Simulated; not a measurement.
Elements on the sites of an ideal diamond lattice, at a guessed lattice constant:

```xyz
20
Lattice="3.1103 3.1103 6.2206 -3.1103 -3.1103 6.2206 9.3309 -6.2206 3.1103" Properties=species:S:1:pos:R:3 pbc="T T T"
Ge    6.2206   -3.1103    3.1103
Ge    6.2206   -6.2206    6.2206
Ge    9.3309   -3.1103    6.2206
Ge    6.2206   -3.1103    9.3309
Ge    4.6655   -4.6655   10.8861
Ge    7.7758   -4.6655    7.7758
Ge    7.7758   -4.6655   13.9964
Ge    1.5552   -4.6655    7.7758
Ge    4.6655   -4.6655    4.6655
Ge    1.5552    1.5552    7.7758
Sn    0.0000    0.0000    0.0000
Sn    3.1103    0.0000    3.1103
Sn    3.1103   -3.1103    6.2206
Sn    6.2206    0.0000    6.2206
Sn    0.0000    0.0000    6.2206
Sn    3.1103    0.0000    9.3309
Sn   -1.5552   -1.5552    7.7758
Sn    1.5552   -1.5552   10.8861
Sn    4.6655   -1.5552    7.7758
Sn    1.5552   -1.5552    4.6655
```

Cell and atoms were relaxed without symmetry on coarser meshes and computed once more. Level of theory: DFT PBE, scalar-relativistic, plane waves, PAW.

Settings: cutoff 420 eV, Γ-centred mesh 5×5×3 on the computed 20-atom cell, Gaussian smearing of 0.10 eV; no spin polarisation.

The relaxation ran on 2×2×2 (shifted) and then 3×3×2 k points with a smearing of 0.1 eV, from sites shaken by 0.02 Å.

What does the relaxation give?

A volume of 29.99 Å³/atom and no gap on the mesh. It lies 0.05 eV/atom above the elements' standard states (static lattices, no corrections for gases). The atoms leave their sites by 0.22 Å (root mean square) and 0.29 Å at most, and the cell stretches by up to 0.9 % at fixed volume.

```
Ge Sn
1.0
     3.09327    3.09924    6.19133
    -3.09229   -3.08454    6.18321
     9.38572   -6.28714    3.08690
Ge Sn
10 10
Direct
  0.19731 0.00166 0.60938
  0.10681 0.50204 0.78997
  0.61224 0.00721 0.78405
  0.69686 0.50681 0.61523
  0.55854 0.86722 0.61618
  0.47467 0.36765 0.78330
  0.97477 0.86732 0.78125
  0.16927 0.88178 0.42484
  0.05650 0.36700 0.61827
  0.89346 0.38269 0.97429
  0.99887 0.00906 0.97581
  0.38251 0.99081 0.21458
  0.27559 0.50814 0.42391
  0.79734 0.98803 0.42193
  0.51829 0.48899 0.97785
  0.89698 0.49080 0.18490
  0.38981 0.88491 0.98498
  0.78295 0.88385 0.19882
  0.67598 0.38389 0.41419
  0.28175 0.38384 0.20062
```

Cost: 2 runs of about 19 core-minutes in all (earlier runs that led there not counted), on Arm Neoverse V2 (shared hosts).